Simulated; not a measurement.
## SrMg2Sb2: reading a single point

```
Sr Mg Sb
1.0
     4.67284    0.00000    0.00000
    -2.33642    4.04680    0.00000
     0.00000    0.00000    7.60089
Sr Mg Sb
1 2 2
Direct
  0.00000 0.00000 0.00000
  0.33330 0.66670 0.63150
  0.66670 0.33330 0.36850
  0.33330 0.66670 0.24600
  0.66670 0.33330 0.75400
```

Single point with PBE, no spin polarisation. Cutoff 420 eV, PAW datasets, 6×6×4 Γ-centred k mesh, fermi-dirac filling (width 0.1 eV).

Question: Describe some of the short contacts.

Answer: Mg–Sb at 2.85 Å: least valence density 0.17 e/Å³ and ELF 0.11 there, a closed-shell (ionic or weak) contact. Sr–Sb at 3.28 Å: least valence density 0.14 e/Å³ and ELF 0.13 there, a closed-shell (ionic or weak) contact. Mg–Mg at 3.36 Å: least valence density 0.09 e/Å³ and ELF 0.34 there. Both are smooth PAW fields, read partly inside the augmentation spheres.

Question: Which element gives electrons and which takes them?

Answer: Bader charges in e: Sr +1.34, Mg +1.48, Sb -2.15. In the mean Mg gives up most and Sb takes most.

Question: Which atom feels the largest force, and which way?

Answer: The largest is on Sb5 (and as large on other atoms): 0.36 eV/Å, components (0.00, 0.00, -0.36). It makes 71° with the line to a nearest neighbour, Mg2 at 2.85 Å.

Question: What is the formation energy?

Answer: -0.74 eV an atom against the elements' usual phases (free molecules for gases, crystals otherwise, with no correction for O₂ or N₂), so it is bound against them; other compounds may still compete. Relaxing would lower it.

Question: Is there a gap, and of what kind?

Answer: The gap is 0.83 eV, indirect (the least direct gap found is 1.46 eV). A semilocal functional usually gives too small a gap.

Origin: a known structure type with other elements, at an estimated volume, so it need not be a known compound. Caveats: no spin-orbit coupling, which can shift this gap by tenths of an eV.

Run time: the run behind this (5 atoms in its input) took 50 s of wall time on one thread (processor not recorded). The program was a development build.
